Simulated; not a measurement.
Method: DFT PBE, scalar-relativistic, plane waves, PAW. All cells share a 420 eV cutoff and Γ-centred k meshes spaced about 0.3 Å⁻¹ or finer (0.25 for metals, 2π included). No spin polarisation in the final relaxations.

Each of these unrelaxed guesses is relaxed in cell and atoms within its symmetry. A guess keeps its type if space group and coordination stay and the shape of the cell changes little (axis ratios within about 15 %, angles within 6°); the volume may change.

1. Zr3H

```
CELL_PARAMETERS angstrom
2.87735 0.00000 0.00000
-1.43868 2.49186 0.00000
0.00000 0.00000 13.84448
ATOMIC_POSITIONS crystal
Zr 0.33333 0.66667 0.08889
Zr 0.66667 0.33333 0.58889
Zr 0.33333 0.66667 0.41111
Zr 0.66667 0.33333 0.91111
Zr 0.33333 0.66667 0.75000
Zr 0.66667 0.33333 0.25000
H 0.00000 0.00000 0.00000
H 0.00000 0.00000 0.50000
```

2. Hf6F

```
CELL_PARAMETERS angstrom
5.45000 0.00000 0.00000
-2.72500 4.71984 0.00000
0.00000 0.00000 5.00000
ATOMIC_POSITIONS crystal
Hf 0.34000 0.34000 0.75000
Hf 0.66000 0.66000 0.25000
Hf 0.34000 0.00000 0.25000
Hf 0.00000 0.66000 0.75000
Hf 0.00000 0.34000 0.25000
Hf 0.66000 0.00000 0.75000
F 0.00000 0.00000 0.00000
```

3. AlB3P4

```
CELL_PARAMETERS angstrom
3.42000 0.00000 0.00000
0.00000 3.42000 0.00000
0.00000 0.00000 9.69000
ATOMIC_POSITIONS crystal
Al 0.00000 0.00000 0.00000
B 0.50000 0.50000 0.73000
B 0.00000 0.00000 0.50000
B 0.50000 0.50000 0.27000
P 0.00000 0.50000 0.61500
P 0.50000 0.00000 0.38500
P 0.00000 0.50000 0.14500
P 0.50000 0.00000 0.85500
```

4. CaZr2N2

```
CELL_PARAMETERS angstrom
3.70258 0.00000 0.00000
-1.85129 3.20653 0.00000
0.00000 0.00000 12.66218
ATOMIC_POSITIONS crystal
Ca 0.00000 0.00000 0.49839
Ca 0.00000 0.00000 0.99839
Zr 0.33333 0.66667 0.11793
Zr 0.66667 0.33333 0.61793
Zr 0.33333 0.66667 0.85235
Zr 0.66667 0.33333 0.35235
N 0.33333 0.66667 0.48264
N 0.66667 0.33333 0.98264
N 0.00000 0.00000 0.23303
N 0.00000 0.00000 0.73303
```

**Question.** Which keep their type?

**Answer.** Guesses 1, 2 and 3 keep their type.

```
guess  kept  start group  end group  V start (Å³/atom)  V end  b/a and c/a, end over start  nearest neighbours start  nearest neighbours end
    1   yes     P6_3/mmc   P6_3/mmc               12.4   17.8                   1.00, 1.02              H 6, Zr 3/12            H 6, Zr 3/12
    2   yes        P-31m      P-31m               18.4   20.2                   1.00, 1.00                 F 6, Hf 1               F 6, Hf 1
    3   yes        P-4m2      P-4m2               14.2   13.8                   1.00, 1.04            Al 4, B 4, P 4          Al 4, B 4, P 4
    4    no       P6_3mc     P6_3mc               15.0   15.9                   1.00, 1.49         Ca 3, N 3/7, Zr 9       Ca 3, N 6, Zr 3/6
```

Neighbours count within 15 % of an atom's shortest distance; end groups are read at 0.02 Å (0.05 Å in metals).

Spin–orbit coupling, which can matter for Hf, is left out. A magnetic state wasn't ruled out in cells without spin, among them Hf6F P-31m. With atoms moved at random, Hf6F P-31m, AlB3P4 P-4m2 and CaZr2N2 P6_3mc came back. Without a clear test, and held by symmetry: Zr3H P6_3/mmc.

In counts of neighbours, a slash parts the counts of unlike sites.

Cost: 8 of the runs behind this (PBE cell relaxation; inputs of 7 to 10 atoms) took 13 s to 2.4 min of wall time each (median 36 s), on one thread of Arm Neoverse V2 or Intel Xeon 6975P-C (Granite Rapids). Launch command: `dft run input.yaml --threads 1 --pin off --max-ram 2560MiB --backend cpu --events-out ev --progress --plain --runs-dir out`. The hosts were shared with other jobs. The program was a development build.
